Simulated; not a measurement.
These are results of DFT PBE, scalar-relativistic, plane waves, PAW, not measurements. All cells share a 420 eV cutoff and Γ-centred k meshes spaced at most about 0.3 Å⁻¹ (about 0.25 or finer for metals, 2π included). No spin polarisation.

These are static total energies at zero pressure.

Question: Which of these relaxed structures of Cs₂ScCd₂ is the lowest in energy?
A.

```
CELL_PARAMETERS angstrom
1.96577 -13.50059 0.00000
1.96577 13.50059 0.00000
0.00000 0.00000 3.91023
ATOMIC_POSITIONS crystal
Cs 0.15630 0.84370 0.00000
Cs 0.84370 0.15630 0.00000
Sc 0.00000 0.00000 0.00000
Cd 0.44480 0.55520 0.50000
Cd 0.55520 0.44480 0.50000
```

B.

```
CELL_PARAMETERS angstrom
4.15436 0.00000 0.00000
0.00000 4.15436 0.00000
0.00000 0.00000 12.72380
ATOMIC_POSITIONS crystal
Cs 0.00000 0.00000 0.78556
Cs 0.00000 0.00000 0.21444
Sc 0.00000 0.00000 0.50000
Cd 0.50000 0.50000 0.00000
Cd 0.50000 0.50000 0.50000
```

Answer: A. The other, B, lies 192 meV/atom higher. Forms: A Cmmm; B P4/mmm. Counting all near atoms (those within 1.25 times the shortest distance at each site; a plus sign parts nearer from farther groups; a slash parts the counts of unlike sites): A has Cs 9, Sc 8+4, Cd 5; B has Cs 1+8, Sc 4+2, Cd 4/12. Both come from invented guesses. Even the lowest of the cells shown lies +0.06 eV/atom against the elements.

Cells relaxed within their symmetry can be saddle points. Some types were kept out of the candidates beforehand, so the set may lack a known form.
